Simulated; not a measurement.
**Two states of CoPbF6**

```
CELL_PARAMETERS angstrom
2.60046 4.51609 -0.00345
-2.62550 4.53054 0.00630
-0.00047 -3.01405 4.72297
ATOMIC_POSITIONS crystal
Pb 0.49337 0.40908 0.48880
F 0.23576 0.56939 0.76857
F 0.93196 0.22904 0.77804
F 0.59602 0.92850 0.75067
F 0.74848 0.34765 0.20100
F 0.01911 0.74810 0.21560
F 0.40313 0.07520 0.25974
Co 0.00566 0.01760 0.00424
```

The numbers come from plane-wave PAW DFT: PBE, with U_eff = 6.96 eV on Co d (all-electron-ortho-atomic projectors), 420 eV, 4×4×4 (shifted by 0.5, 0, 0 steps) k points, gaussian occupations (width 0.0355 eV). Nothing was relaxed.

State A: no moments (no spin polarisation). State B: Co8 up (collinear spin).

Question: Which state is lower, and how do they differ?

Answer: State B is lower by 253.1 meV an atom at zero smearing.

```json
{"state": "A", "free energy (meV/atom)": "252.7", "largest moment in a small sphere (μB)": "0.00", "net moment (μB/cell)": "0.00", "gap on mesh (eV)": "metal", "pressure (GPa)": "6.5", "largest force (eV/Å)": "12.49"}
{"state": "B", "free energy (meV/atom)": "0.0", "largest moment in a small sphere (μB)": "2.49", "net moment (μB/cell)": "3.00", "gap on mesh (eV)": "0.81", "pressure (GPa)": "9.9", "largest force (eV/Å)": "12.13"}
```

Origin: a cell with some sites substituted, so it need not be a known compound. Caveats: an odd or shifted mesh can miss the band edges, so this level's true gap may be smaller; no spin-orbit coupling, which can shift this gap by tenths of an eV; atoms or cell far from equilibrium; gaps of Fe, Co and Ni magnets come out low on these datasets; odd electron count without spin polarisation, so a magnetic state may lie lower; the Fermi level lies in a narrow band between gaps, which spin or distortion may split; the k mesh is coarse if the cell is a metal.

Of two timed runs behind this (inputs of 8 atoms), the shorter took 66 s of wall time and the longer 82 s, on one thread (processor not recorded). The program was a development build.
